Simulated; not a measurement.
Input

```yaml
crystal:
  lattice:
    - [3.5556031619, 0.0, 0.0]
    - [-1.7778015809, 3.079242664, 0.0]
    - [0.0, 0.0, 5.7114063029]
  atoms:
    - { symbol: Er, position: [0.3333333333, 0.6666666667, 0.25], spin: 3.321 }
    - { symbol: Er, position: [0.6666666667, 0.3333333333, 0.75], spin: -2.629 }
hamiltonian:
  xc: r2scan
  pseudopotentials:
    kind: paw
    paw:
      Er: "pseudopotentials/Er.paw"
basis:
  ecutwfc: 500
  fft_grid_basis: typed
kpoints:
  mp_grid: { grid: [13, 13, 7], shift: [0, 0, 0] }
magnetization:
  spin_polarized: true
scf:
  occupations: { method: fermi_dirac, width: 0.05 }
output:
  stress: true
```

Terminal output

```
Warning: where an SCF of this run starts from atoms to list the orders of its open shells, Er (site 0, from 0) starts with 2.52 μB on its 4f shell and 0.52 μB on its 5d shell, in the place of the 3.32 μB that the deck gives it: its open shells can hold no more by Hund's first rule. To start from spheres of the given moment, type scf.initial_density.shell_occupations: []
Engine: dft, x86_64-unknown-linux-gnu
Pseudopotentials: kind: paw
Pseudopotential: Er, paw, valence charge 22, recommended cutoff 500 eV (meta_gga) 
Functional definition: r2SCAN
  parameter k0 = 0.174
  parameter k1 = 0.065
  parameter a1 = 4.9479
  exchange = r2scan_x(k0 = k0, k1 = k1, a1 = a1)
  correlation = r2scan_c
Crystal: 2 atoms, lattice volume = 62.532 Å³
Basis set: ecut = 500 eV, 1605 PW (Γ), exchange–correlation on 108×108×180 points (64 copies of the dense FFT grid, shifted against one another)
Bands: 30, of which v1, the nominal top of the filled ones, is band 22 counted from 1 (21 counted from 0)
Symmetry: 12 space group operations
Space group: P-6m2 (ITA 187), of the structure as read, at distance tolerance 4.0e-5 Å
Magnetic group: BNS 187.209 (UNI 1439), of the structure as read, at distance tolerance 4.0e-5 Å
k-points: 84 of 1183 (time reversal used)
Non-local potential: Er, projectors of the file, l = 0: 3, l = 1: 2, l = 2: 2, l = 3: 3
PAW form: soft (Blöchl's): semilocal exchange-correlation on the pseudo side does not see the compensation charge
PAW frozen core: Er, regenerated for the run's functional (the file was generated under x = pbe(κ = 0.804, μ = 0.2195149727645171), c = pbe(β = 0.06672455060314922))
PAW one-centre angular grid: Er, 2702 points (default); XC on 160 Gauss nodes
Initial density: superposition of atomic densities (chi_scale 0.1, normalization cell)
Starting moments: Σ|m| = 5.95 μB on 2 of 2 sites
Initial wavefunctions: pseudopotential atomic-orbital guess
Functional: x = r2scan, c = r2scan; τ floored in thin density (d = 2e-4 eV/Å³)
iter 1 solved again at ethr=4.94e-4 eV; its pass at ethr=3.10e-3 eV (dr2=2.17e-1 eV) is discarded
SCF iter   1: F=—  HF=-24194.659913 eV  |F-HF|=—  |Δ(HF+E_count)|=         —  Δρ=1.38e-2 (↑1.38e-2 ↓1.29e-2)  dr2=2.14e-1  dr2_τ=5.31e-3  dr2_m=3.93e-2  M=0.214 μB ∫|m|=5.297 μB  β_m=0.63  ethr=4.94e-4  ⟨swp⟩=2.0  Hψ=30840  notcnv=0
Mixer restart at iter 1: flushing history
spin=Collinear: Kerker preconditioning applied to the charge; magnetization (m = ρ↑ − ρ↓) channel mixes plain (no charge-response kernel on spin).
...
SCF iter   2: F=-24192.467512 eV  HF=-24198.988511 eV  |F-HF|=6.52e0  |Δ(HF+E_count)|=   5.29e-1  Δρ=8.74e-2 (↑2.24e-2 ↓8.74e-2)  dr2=5.96e0  dr2_τ=2.42e-3  dr2_m=1.14e0  M=0.085 μB ∫|m|=6.054 μB  ethr=6.98e-6  ⟨swp⟩=3.2  Hψ=158567  notcnv=0
SCF iter   3: F=-24198.761089 eV  HF=-24198.830144 eV  |F-HF|=6.91e-2  |Δ(HF+E_count)|=   1.58e-1  Δρ=6.84e-3 (↑5.88e-3 ↓6.84e-3)  dr2=6.19e-2  dr2_τ=1.36e-5  dr2_m=1.16e-2  M=1.006 μB ∫|m|=6.747 μB  ethr=2.27e-6  ⟨swp⟩=2.9  Hψ=92500  notcnv=0
SCF iter   4: F=-24198.873286 eV  HF=-24198.878835 eV  |F-HF|=5.55e-3  |Δ(HF+E_count)|=   4.87e-2  Δρ=2.93e-3 (↑3.96e-4 ↓2.93e-3)  dr2=5.51e-3  dr2_τ=7.82e-6  dr2_m=1.28e-3  M=1.174 μB ∫|m|=6.834 μB  ethr=2.27e-6  ⟨swp⟩=2.2  Hψ=85122  notcnv=0
SCF iter   5: F=-24198.878183 eV  HF=-24198.879525 eV  |F-HF|=1.34e-3  |Δ(HF+E_count)|=   6.90e-4  Δρ=1.29e-3 (↑1.83e-4 ↓1.29e-3)  dr2=1.14e-3  dr2_τ=6.69e-7  dr2_m=2.36e-4  M=1.159 μB ∫|m|=6.823 μB  ethr=2.27e-6  ⟨swp⟩=2.5  Hψ=74693  notcnv=0
SCF iter   6: F=-24198.881649 eV  HF=-24198.889702 eV  |F-HF|=8.05e-3  |Δ(HF+E_count)|=   1.02e-2  Δρ=2.33e-3 (↑1.82e-3 ↓2.33e-3)  dr2=6.15e-3  dr2_τ=9.76e-6  dr2_m=9.93e-4  M=1.121 μB ∫|m|=6.823 μB  ethr=2.27e-6  ⟨swp⟩=2.8  Hψ=90192  notcnv=0
SCF iter   7: F=-24198.888075 eV  HF=-24198.889652 eV  |F-HF|=1.58e-3  |Δ(HF+E_count)|=   4.98e-5  Δρ=1.05e-3 (↑1.05e-3 ↓5.54e-4)  dr2=1.39e-3  dr2_τ=3.57e-6  dr2_m=1.55e-4  M=1.105 μB ∫|m|=6.772 μB  ethr=2.27e-6  ⟨swp⟩=2.6  Hψ=67008  notcnv=0
SCF iter   8: F=-24198.890502 eV  HF=-24198.890536 eV  |F-HF|=3.41e-5  |Δ(HF+E_count)|=   8.84e-4  Δρ=1.01e-4 (↑1.01e-4 ↓7.45e-5)  dr2=1.90e-5  dr2_τ=3.75e-7  dr2_m=9.65e-7  M=1.101 μB ∫|m|=6.785 μB  ethr=2.27e-6  ⟨swp⟩=2.8  Hψ=75873  notcnv=0
SCF iter   9: F=-24198.891411 eV  HF=-24198.891434 eV  |F-HF|=2.32e-5  |Δ(HF+E_count)|=   8.98e-4  Δρ=1.49e-4 (↑5.92e-5 ↓1.49e-4)  dr2=2.55e-5  dr2_τ=5.68e-7  dr2_m=2.72e-6  M=1.100 μB ∫|m|=6.784 μB  ethr=1.16e-7  ⟨swp⟩=2.8  Hψ=89098  notcnv=0
SCF iter  10: F=-24198.891549 eV  HF=-24198.891553 eV  |F-HF|=3.27e-6  |Δ(HF+E_count)|=   1.19e-4  Δρ=7.32e-5 (↑3.49e-5 ↓7.32e-5)  dr2=3.34e-6  dr2_τ=3.86e-8  dr2_m=8.92e-7  M=1.101 μB ∫|m|=6.784 μB  ethr=9.77e-8  ⟨swp⟩=2.8  Hψ=74994  notcnv=0
SCF iter  11: F=-24198.891554 eV  HF=-24198.891557 eV  |F-HF|=3.14e-6  |Δ(HF+E_count)|=   4.63e-6  Δρ=4.37e-5 (↑4.37e-5 ↓1.72e-5)  dr2=3.01e-6  dr2_τ=1.44e-8  dr2_m=2.55e-7  M=1.101 μB ∫|m|=6.784 μB  ethr=1.76e-8  ⟨swp⟩=2.6  Hψ=70709  notcnv=0
SCF iter  12: F=-24198.891557 eV  HF=-24198.891557 eV  |F-HF|=1.14e-7  |Δ(HF+E_count)|=   6.08e-8  Δρ=7.35e-6 (↑7.35e-6 ↓5.26e-6)  dr2=1.17e-7  dr2_τ=2.54e-10  dr2_m=8.84e-9  M=1.100 μB ∫|m|=6.784 μB  ethr=2.27e-10  ⟨swp⟩=4.0  Hψ=74070  notcnv=0
SCF iter  13: F=-24198.891557 eV  HF=-24198.891557 eV  |F-HF|=2.10e-8  |Δ(HF+E_count)|=   2.00e-7  Δρ=5.02e-6 (↑5.02e-6 ↓3.73e-6)  dr2=2.51e-8  dr2_τ=7.63e-11  dr2_m=5.14e-9  M=1.100 μB ∫|m|=6.784 μB  ethr=2.27e-10  ⟨swp⟩=3.2  Hψ=75258  notcnv=0
SCF iter  14: F=-24198.891557 eV  HF=-24198.891557 eV  |F-HF|=2.11e-8  |Δ(HF+E_count)|=  3.64e-11  Δρ=5.03e-6 (↑5.03e-6 ↓3.73e-6)  dr2=2.53e-8  dr2_τ=7.86e-11  dr2_m=5.13e-9  M=1.100 μB ∫|m|=6.784 μB  ethr=5.71e-11  ⟨swp⟩=3.4  Hψ=90690  notcnv=0
SCF 4 converged in 14 iterations: F = -24198.891557 eV  dr2 = 2.53e-8
iter 1 solved again at ethr=5.78e-11 eV; its pass at ethr=3.10e-3 eV (dr2=2.54e-8 eV) is discarded
SCF iter   1: F=-24198.891557 eV  HF=-24198.891557 eV  |F-HF|=2.12e-8  |Δ(HF+E_count)|=         —  Δρ=5.03e-6 (↑5.03e-6 ↓3.74e-6)  dr2=2.54e-8  dr2_τ=7.96e-11  dr2_m=5.13e-9  M=1.100 μB ∫|m|=6.784 μB  β_m=1.20  ethr=5.78e-11  ⟨swp⟩=1.5  Hψ=97262  notcnv=0
spin=Collinear: Kerker preconditioning applied to the charge; magnetization (m = ρ↑ − ρ↓) channel mixes plain (no charge-response kernel on spin).
SCF iter   2: F=-24198.891557 eV  HF=-24198.891557 eV  |F-HF|=2.35e-7  |Δ(HF+E_count)|=   5.91e-9  Δρ=1.52e-5 (↑8.93e-6 ↓1.52e-5)  dr2=1.99e-7  dr2_τ=7.43e-11  dr2_m=5.27e-8  M=1.100 μB ∫|m|=6.784 μB  β_m=1.20  ethr=5.78e-11  ⟨swp⟩=5.9  Hψ=81909  notcnv=0  κ⁻¹=1.0e0(r=1)
SCF iter   3: F=-24198.891557 eV  HF=-24198.891557 eV  |F-HF|=1.18e-9  |Δ(HF+E_count)|=   5.37e-9  Δρ=1.33e-6 (↑9.35e-7 ↓1.33e-6)  dr2=3.90e-9  dr2_τ=1.38e-11  dr2_m=1.63e-10  M=1.100 μB ∫|m|=6.784 μB  ethr=5.78e-11  ⟨swp⟩=3.3  Hψ=74460  notcnv=0
SCF 5 converged in 3 iterations: F = -24198.891557 eV  dr2 = 3.90e-9
Symmetry: 1 space group operations
k-points: 592 of 1183 (time reversal used)
```

The run was cut off at its time limit.

Open f shells have many self-consistent states, so the state found may not be the lowest.

Run time: the r2SCAN equation of state behind this (2 atoms in its input) was stopped at its time limit after 12 min of wall time on 4 threads (processor not recorded). The program was a development build.
